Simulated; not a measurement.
**How well defined is a computed U? RbLaS2 by linear response**

```xyz
4
Lattice="2.1519 1.2424 7.6154 -2.1519 1.2424 7.6154 0.0000 -2.4848 7.6154" Properties=species:S:1:pos:R:3 pbc="T T T"
Rb    0.0000    0.0000   11.4231
La    0.0000    0.0000    0.0000
S     0.0000    0.0000    6.0977
S     0.0000    0.0000   16.7484
```

Plane waves and PAW, scalar-relativistic (no spin–orbit coupling), 6×6×6 k-mesh, space group R-3m; spin: none. U acts on the La 4f shell and is computed by perturbation theory on the q mesh given, once or until it repeats.

Question: Which U does each protocol give?

Answer: 
```csv
functional,mode,start,q mesh,projectors,cutoff (eV),U (eV),occupation in the last response cycle,gap with U
PBE,one shot,U = 0,2×2×2,all electron orthogonalised atomic,420,La 4f: 4.17,0.23,2.46 eV
PBE,self-consistent,U = 0,2×2×2,all electron orthogonalised atomic,420,La 4f: 3.35,0.15,2.49 eV
PBEsol,one shot,U = 0,2×2×2,all electron orthogonalised atomic,420,La 4f: 4.15,0.23,2.36 eV
PBE,one shot,U = 0,2×2×2,orthogonalised atomic,420,La 4f: 3.66,0.27,2.47 eV
```

U is the difference of the inverse responses of the shell's occupation to a shift of its level, χ0⁻¹ − χ⁻¹. For the run that gives 3.66 eV: 1/(-0.1124) − 1/(-0.07963) = -8.90 + 12.56 = 3.66 eV. χ0 is the response at fixed potentials; the self-consistent χ is smaller in size, because the electrons' repulsion opposes the change. With all else alike, changing the projectors from all electron orthogonalised atomic to orthogonalised atomic moves U by -0.51 eV; changing the functional from PBE to PBEsol moves U by -0.02 eV; changing the mode from one shot to self-consistent moves U by -0.82 eV. The values for La 4f spread over 0.8 eV, so a U holds for its own projectors and protocol alone. Of 5 runs of this kind 1 is left out: 1 repeats the settings of a row above.

Caveats: a nearly full, half-full or empty shell responds weakly, so its U is sensitive; a shell that carries U holds about half an electron or less, so its U is sensitive to the projectors and mainly moves empty levels; the q mesh wasn't varied.

Run times: 4 timed runs behind this (inputs of 4 atoms) took 20 s to 1.7 min of wall time each, on 4 threads of Intel Xeon Platinum 8375C (Ice Lake). Launch command: `dft run input.yaml --threads 4 --pin off --max-ram 6144MiB --backend cpu --events-out ev --progress --plain --runs-dir out`. The hosts were shared with other jobs. The program was a development build.
